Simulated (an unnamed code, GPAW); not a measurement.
## A script for InP (GLLB-SC)

These are simulated results from GPAW 26.7.0, not measurements. The cell was built from a prototype and was relaxed with r2SCAN in plane waves (unnamed code). It may be hypothetical. It is a single sheet, repeated along a and b, with vacuum along c. All runs are without spin polarisation.

In-plane lattice: a = 4.198 Å, b = 4.198 Å, γ = 120.0°; thickness between the outer nuclei 0.41 Å. In is surrounded by 3 P at 2.46 Å; P is surrounded by 3 In at 2.46 Å.

GLLB-SC is a model potential. Its fundamental gap is the Kohn-Sham gap plus a derivative discontinuity, which the script evaluates at the band edges among the listed k points. Its total energy isn't variational and serves nothing here.

run.py reads:

```python
import json
from ase import Atoms
from gpaw import GPAW, PW, FermiDirac

atoms = Atoms(['In', 'P'],
              cell=[[4.19782051, 0.0, 0.0], [-2.09891025, 3.6354192, 0.0], [0.0, 0.0, 24.6]],
              scaled_positions=[[0.333333333, 0.666666667, 0.325009481], [0.666666667, 0.333333333, 0.341657186]],
              pbc=True)
calc = GPAW(mode=PW(400), xc='GLLBSC', kpts={'size': (6, 6, 1), 'gamma': True},
            occupations=FermiDirac(0.02), maxiter=100, legacy_gpaw=True, txt='gpaw.txt')
atoms.calc = calc
res = {'energy': atoms.get_potential_energy(force_consistent=True)}
res['electrons'] = calc.get_number_of_electrons()
res['k'] = calc.get_ibz_k_points().tolist()
res['levels'] = [calc.get_eigenvalues(kpt=i).tolist() for i in range(len(res['k']))]
points = [[0.0, 0.0, 0.0], [0.5, 0.0, 0.0], [0.333333, 0.333333, 0.0]]
bands = calc.fixed_density(kpts=points, symmetry='off', nbands=round(res['electrons']) // 2 + 6, convergence={'bands': -2}, txt='bands.txt')
res['points'] = [bands.get_eigenvalues(kpt=i).tolist() for i in range(len(points))]
homo, lumo = bands.get_homo_lumo()
potential = calc.hamiltonian.xc.response.calculate_discontinuity_potential(homo, lumo)
res['discontinuity'] = bands.hamiltonian.xc.response.calculate_discontinuity(potential)
json.dump(res, open('results.json', 'w'))
print('free energy (eV):', round(res['energy'], 5))
```

Command: `python run.py`.

The log gpaw.txt, trimmed of paths, versions and times, then the last line on the terminal. An iter line gives the energy in eV and the logarithms of the changes of orbitals (plane waves alone) and density (c: converged):

```
___ ___ ___ _ _ _
 |   |   |_  | | | |

 | | | | | . | | | |

 |__ |  _|___|_____|  26.7.0
 |___|_|

Input parameters:
  kpts: {gamma: True,
         size: (6, 6, 1)}
  maxiter: 100
  mode: {ecut: 400.0,
         name: pw}
  occupations: {fixmagmom: False,
                name: fermi-dirac,
                width: 0.02}
  xc: GLLBSC

System changes: positions, numbers, cell, pbc, initial_charges, initial_magmoms

Initialize ...

species:
  In:
    name:    Indium
    Z:       49.0
    valence: 13
    core:    36
    charge:  0.0  # [|e|]
    compensation charges:
      type: gauss
      rc: 0.36  # [Å]
      lmax: 2
    cutoffs:
      filter: 2.09  # [Å]
      core: 2.48  # [Å]
    projectors
    | kind |    occ | energy [eV] | rcut [Å] |

    |------|--------|-------------|----------|

    |   5s |  2.000 |      -8.515 |    1.185 |

    |   5p |  1.000 |      -2.998 |    1.244 |

    |   4d | 10.000 |     -19.723 |    1.148 |

    |    s |        |      18.697 |    1.185 |

    |    p |        |      24.213 |    1.244 |

    |    d |        |       7.489 |    1.148 |

    Using partial waves for In as LCAO basis

  P:
    name:    Phosphorus
    Z:       15.0
    valence: 5
    core:    10
    charge:  0.0  # [|e|]
    compensation charges:
      type: gauss
      rc: 0.30  # [Å]
      lmax: 2
    cutoffs:
      filter: 1.69  # [Å]
      core: 1.81  # [Å]
    projectors
    | kind |    occ | energy [eV] | rcut [Å] |

    |------|--------|-------------|----------|

    |   3s |  2.000 |     -16.108 |    0.953 |

    |   3p |  3.000 |      -7.835 |    0.953 |

    |    s |        |      11.103 |    0.953 |

    |    p |        |      19.376 |    0.953 |

    |    d |        |       0.000 |    0.953 |

    Using partial waves for P as LCAO basis

Reference energy: -169188.756046  # eV

Spin-paired calculation

Convergence criteria:
 Maximum [total energy] change in last 3 cyles: 0.0005 eV / valence electron
 Maximum integral of absolute [dens]ity change: 0.0001 electrons / valence electron
 Maximum integral of absolute [eigenst]ate change: 4e-08 eV^2 / valence electron
 Maximum number of scf [iter]ations: 100
 (Square brackets indicate name in SCF output, whereas a 'c' in
 the SCF output indicates the quantity has converged.)

Symmetries present (total): 2

  ( 1  1  0)  ( 1  0  0)
  ( 0 -1  0)  ( 0  1  0)
  ( 0  0  1)  ( 0  0  1)

36 k-points: 6 x 6 x 1 Monkhorst-Pack grid + [1/12,1/12,0.000000]
13 k-points in the irreducible part of the Brillouin zone
       k-points in crystal coordinates                weights
   0:     0.00000000    0.00000000    0.00000000          1/36
   1:     0.16666667   -0.33333333    0.00000000          2/36
   2:     0.16666667   -0.16666667    0.00000000          4/36
   3:     0.16666667    0.00000000    0.00000000          2/36
   4:     0.33333333   -0.33333333    0.00000000          4/36
   5:     0.33333333   -0.16666667    0.00000000          4/36
   6:     0.33333333    0.00000000    0.00000000          2/36
   7:     0.33333333    0.33333333    0.00000000          2/36
   8:     0.33333333    0.50000000    0.00000000          4/36
   9:     0.50000000    0.00000000    0.00000000          1/36
          ...
  12:     0.50000000    0.50000000    0.00000000          2/36

Wave functions: Plane wave expansion
  Cutoff energy: 400.000 eV
  Number of coefficients (min, max): 6765, 6862
  Pulay-stress correction: 0.000000 eV/Ang^3 (de/decut=0.000000)
  Using FFTW library
  ScaLapack parameters: grid=1x1, blocksize=None
  Wavefunction extrapolation:
    Improved wavefunction reuse through dual PAW basis

Occupation numbers: Fermi-Dirac:
  width: 0.0200  # eV

Eigensolver
   Davidson(niter=2)

Densities:
  Coarse grid: 20*20*120 grid
  Fine grid: 40*40*240 grid
  Total Charge: 0.000000

Density mixing:
  Method: separate
  Backend: msr1
  Linear mixing parameter: 0.05
  old densities: 10
  Width of damping distribution: 1.1
  Damping of long wavelength oscillations: 20

Hamiltonian:
  XC and Coulomb potentials evaluated on a 40*40*240 grid
  Using the GLLBSC Exchange-Correlation functional
  External potential:
    NoExternalPotential

XC parameters: GLLBSC functional being used consists of
  -----------------------------------------------------------------------
  | Weight | Module     | Description                                   |

  -----------------------------------------------------------------------
  |  1.000 | SCREENING  | GGA_X_PBE_SOL with 2 nearest neighbor stencil |

  |  1.000 | RESPONSE   | eps=0.0500 eV                                 |

  |  1.000 | XC         | GGA_C_PBE_SOL with 2 nearest neighbor stencil |

  -----------------------------------------------------------------------

Total number of cores used: 1

Number of atoms: 2
Number of atomic orbitals: 13
Number of bands in calculation: 13
Number of valence electrons: 18
Bands to converge: occupied

... initialized

Initializing position-dependent things.

Density initialized from atomic densities
Creating initial wave functions:
  13 bands from LCAO basis set
Positions:
   0 In     0.000000    2.423613    7.995233    ( 0.0000,  0.0000,  0.0000)
   1 P      2.098910    1.211806    8.404767    ( 0.0000,  0.0000,  0.0000)

Unit cell:
           periodic     x           y           z      points  spacing
  1. axis:    yes    4.197821    0.000000    0.000000    20     0.1818
  2. axis:    yes   -2.098910    3.635419    0.000000    20     0.1818
  3. axis:    yes    0.000000    0.000000   24.600000   120     0.2050

  Lengths:   4.197821   4.197821  24.600000
  Angles:   90.000000  90.000000 120.000000

Effective grid spacing dv^(1/3) = 0.1985

iter:   1   -10.195104
iter:   2    -9.477625   -1.32  -0.92
iter:   3    -8.497027   -1.43  -0.98
iter:   4    -8.251205   -1.72  -1.33
iter:   5    -8.223498   -2.03  -1.54
iter:   6    -8.093521   -2.46  -1.59
iter:   7    -8.082392   -3.02  -2.31
iter:   8    -8.086781   -3.74  -2.25
iter:   9    -8.085109c  -4.11  -2.68
iter:  10    -8.086429c  -4.64  -3.02
iter:  11    -8.085995c  -5.08  -3.56
iter:  12    -8.085071c  -5.33  -3.68
iter:  13    -8.085615c  -5.75  -3.94
iter:  14    -8.085614c  -6.07  -4.25c
iter:  15    -8.085647c  -6.44  -4.41c
iter:  16    -8.085748c  -6.83  -4.67c
iter:  17    -8.085808c  -7.17  -4.70c
iter:  18    -8.085864c  -7.51c -4.73c

Converged after 18 iterations.

Energy contributions relative to reference atoms: (reference = -169188.756046)

Kinetic:        +24.030450
Potential:      -21.920310
External:        +0.000000
XC:             -10.571989
Entropy (-ST):   -0.000000
Local:           +0.375985
SIC:             +0.000000
--------------------------
Free energy:     -8.085864
Extrapolated:    -8.085864

GLLBSC response reference energy: -5.07252 eV (from HOMO)

Showing only first 2 kpts
 Kpt  Band  Eigenvalues  Occupancy
  0     7     -5.07226    2.00000
  0     8     -5.07225    2.00000
  0     9     -3.47404    0.00000
  0    10     -0.47562    0.00000

  1     7     -6.35206    2.00000
  1     8     -5.95357    2.00000
  1     9     -1.66845    0.00000
  1    10     -0.46898    0.00000

Fermi level: -4.27559

Gap: 1.598 eV
Transition (v -> c):
  (s=0, k=0, n=8, [0.00, 0.00, 0.00]) -> (s=0, k=0, n=9, [0.00, 0.00, 0.00])
No difference between direct/indirect transitions

free energy (eV): -8.08586
```

The gap in the log is over the mesh alone; results.json adds the listed points. GLLB-SC gives a gap of 2.36 eV (1.598 eV Kohn-Sham over the listed points plus 0.760 eV discontinuity). On the same cell, plane-wave PBE (unnamed code, 12×12×1 k points and the special points) gives a gap of 1.01 eV and r2SCAN a gap of 1.44 eV; on shared hosts these took about 15 and 38 core-seconds on the 2-atom cell. Semilocal gaps usually lie below measured ones.

Spin-orbit coupling is left out, which matters wherever the heavy atoms make up the band edges.
